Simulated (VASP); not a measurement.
Set up this calculation in VASP 6.6.1, as the native input.

```yaml
Task: relaxation of cell and atoms
Functional: PBE
Potentials_or_basis: VASP PAW PBE potentials, release 64 (Y_sv, N)
Cutoff: 600 eV
k_mesh: 8 × 8 × 8
Occupations: gaussian, width 0.1 eV
Spin: no spin polarisation
Dipole_correction: no
Further_INCAR_settings: ALGO = Fast; EDIFF = 1e-06; IBRION = 2; EDIFFG = -0.04; NSW = 90; ISIF = 3
```

The structure of YN lies in POSCAR:

```
YN
1.0
   -1.7450137700      1.7450137700      2.3798555200
    1.7450137700     -1.7450137700      2.3798555200
    1.7450137700      1.7450137700     -2.3798555200
Y N
1 1
Direct
    0.9323354500      0.9323354500      0.0000000000
    0.5676645500      0.5676645500      0.0000000000
```

The cell was built by a generator and needn't be a form met in nature.

The input as run:

INCAR

```
PREC     = Accurate       # precision mode
ENCUT    = 600            # plane-wave cutoff, eV
EDIFF    = 1E-6           # SCF threshold, eV
ISMEAR   = 0              # smearing method
SIGMA    = 0.1            # smearing width, eV
LREAL    = F              # projectors in reciprocal space
LASPH    = T              # aspherical terms in the spheres
NELM     = 100            # most SCF steps
ALGO     = Fast           # electronic algorithm
ISIF     = 3              # what is computed and relaxed
LWAVE    = F              # write WAVECAR
LCHARG   = F              # write CHGCAR
GGA      = PE             # functional
IBRION   = 2              # ionic algorithm
NSW      = 90             # ionic steps
EDIFFG   = -0.04          # ionic threshold
```

KPOINTS

```
Automatic mesh
0
Gamma
  8 8 8
```

Potentials or basis: VASP PAW PBE potentials, release 64 (Y_sv, N).

Launch:

```console
$ cat potpaw_PBE.64/Y_sv/POTCAR potpaw_PBE.64/N/POTCAR > POTCAR
$ mpirun -np 1 vasp_std > vasp.out
```

It gave:

```
Relaxed volume                         : 14.73 Å³/atom
Relaxed cell                           : a = 3.467 Å, b = 3.467 Å, c = 3.467 Å, α = 120.04°, β = 120.04°, γ = 89.92°
Space group after relaxing (to 0.05 Å) : I4mm (No. 107)
Energy gained by relaxing              : 1232.3 meV/atom
Ionic steps                            : 21
Pressure after relaxing                : 0.1 GPa
Largest force after relaxing           : 0.032 eV/Å
Band gap on the k mesh                 : 0.21 eV, indirect (least direct gap 0.60 eV)
```

Wall time 7.3 min on 1 thread of Intel(R) Xeon(R) Platinum 8488C (Sapphire Rapids), with other jobs on the host, peak memory 0.22 GiB.
